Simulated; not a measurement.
An input:

```yaml
crystal:
  lattice:
    - [0.0, 3.0245934202, 3.0245934202]
    - [3.0245934202, 0.0, 3.0245934202]
    - [3.0245934202, 3.0245934202, 0.0]
  atoms:
    - { symbol: Sr, position: [0.0, 0.0, 0.0] }
hamiltonian:
  xc: revpbe
  pseudopotentials:
    kind: paw
    paw:
      Sr: "pseudopotentials/Sr.paw"
basis:
  ecutwfc: 420
  fft_grid_basis: typed
kpoints:
  mp_grid: { grid: [15, 15, 15], shift: [0, 0, 0] }
magnetization:
  spin_polarized: false
scf:
  occupations: { method: fermi_dirac, width: 0.1 }
output:
  stress: true
```

Terminal output

```
Engine: dft, x86_64-unknown-linux-gnu
Pseudopotentials: kind: paw
Pseudopotential: Sr, paw, valence charge 10, recommended cutoff 420 eV (normal) 
Functional definition: revPBE
  parameter kappa = 1.245
  parameter beta = 0.06672455060314922
  exchange = pbe_x(kappa = kappa, mu = beta*pi^2/3)
  correlation = pbe_c(beta = beta)
Crystal: 1 atoms, lattice volume = 55.339 Å³
Basis set: ecut = 420 eV, 1067 PW (Γ)
Bands: 9, of which v1, the nominal top of the filled ones, is band 5 counted from 1 (4 counted from 0)
Symmetry: 48 space group operations
Space group: Fm-3m (ITA 225), of the structure as read, at distance tolerance 3.8e-5 Å
k-points: 120 of 3375
Non-local potential: Sr, projectors of the file, l = 0: 3, l = 1: 2, l = 2: 2
PAW form: soft (Blöchl's): semilocal exchange-correlation on the pseudo side does not see the compensation charge
PAW frozen core: Sr, regenerated for the run's functional, and the local potential with it (the file was generated under x = pbe(κ = 0.804, μ = 0.2195149727645171), c = pbe(β = 0.06672455060314922))
PAW one-centre angular grid: Sr, 110 points (default); XC on 64 Gauss nodes
Initial density: superposition of atomic densities (neutral atoms: chi_scale 0, normalization atom), corrected by the library's trained network
Initial wavefunctions: pseudopotential atomic-orbital guess
Functional: x = revpbe(κ = 1.245, μ = 0.2195149727645171), c = pbe(β = 0.06672455060314922)
SCF iter   1: F=—  HF=-3549.090304 eV  |F-HF|=—  |Δ(HF+E_count)|=         —  Δρ=1.38e-3  dr2=1.28e-3  ethr=1.77e-3  ⟨swp⟩=6.7  Hψ=9456  notcnv=0
SCF iter   2: F=—  HF=-3549.091315 eV  |F-HF|=—  |Δ(HF+E_count)|=   1.01e-3  Δρ=9.91e-4  dr2=6.95e-4  ethr=1.28e-5  ⟨swp⟩=2.4  Hψ=2559  notcnv=0
SCF iter   3: F=—  HF=-3549.091575 eV  |F-HF|=—  |Δ(HF+E_count)|=   2.60e-4  Δρ=2.82e-4  dr2=8.19e-5  ethr=6.95e-6  ⟨swp⟩=1.4  Hψ=1128  notcnv=0
SCF iter   4: F=—  HF=-3549.091555 eV  |F-HF|=—  |Δ(HF+E_count)|=   2.00e-5  Δρ=2.24e-4  dr2=1.01e-5  ethr=8.19e-7  ⟨swp⟩=2.2  Hψ=1563  notcnv=0
SCF iter   5: F=—  HF=-3549.091559 eV  |F-HF|=—  |Δ(HF+E_count)|=   3.39e-6  Δρ=1.24e-4  dr2=3.02e-6  ethr=1.01e-7  ⟨swp⟩=3.0  Hψ=1816  notcnv=0
SCF iter   6: F=—  HF=-3549.091558 eV  |F-HF|=—  |Δ(HF+E_count)|=   4.50e-7  Δρ=3.93e-5  dr2=3.08e-7  ethr=3.02e-8  ⟨swp⟩=1.3  Hψ=1114  notcnv=0
SCF iter   7: F=-3549.091558 eV  HF=-3549.091558 eV  |F-HF|=1.95e-9  |Δ(HF+E_count)|=   7.08e-8  Δρ=5.45e-6  dr2=6.22e-9  ethr=1.00e-9  ⟨swp⟩=4.9  Hψ=3576  notcnv=0
SCF 1 converged in 7 iterations: F = -3549.091558 eV  dr2 = 6.22e-9
SCF converged after 7 iterations
Free energy (F): -3549.091558 eV
Harris-Foulkes:  -3549.091558 eV  (|F-HF|=1.95e-9)
Internal energy: -3549.048612 eV  (E = F + TS)
E sigma→0 (E₀):  -3549.070085 eV
Entropy (-TS):   -0.042947 eV (-42.947 meV/atom)
Fermi energy:    5.083032 eV
--- Per-component energies (eV) ---
  E_band       = -136.297707
  E_kinetic    = 241.636341
  E_local      = -771.990131  (includes V_loc(G=0)·N_el)
  E_nonlocal   = 202.066088
  E_hartree    = 195.768750
  E_xc         = -171.709698
  E_vxc        = -159.370885  (∫ρ·V_xc dr)
  E_paw        = -2699.075585  (= ΣΔE_a)
  E_vpaw       = -40.175412  (= ΣTr[D̂ρ^β])
  E_aug_tail   = -0.000001  (compensation charges beyond the density's cutoff)
  E_ewald      = -545.696390
  E_core_change = -0.047986  (= ΣΔE_core)
  E_smearing   = -0.042947  (= −TS)
  E_closure    = -0.000000  (closes the sum)
  Σ components = -3549.091558   (vs F -3549.091558, Δ=0.00e0)
--- Stress (GPa, compression-positive) ---
        0.485279       0.000000      -0.000000
        0.000000       0.485279      -0.000000
       -0.000000       0.000000       0.485279
  P = ⅓ Tr σ = 0.4853 GPa (4.853 kbar)
```

Time and hardware: the revPBE equation of state behind this needed 4.5 s of wall time on 2 threads (processor not recorded). The program was a development build.
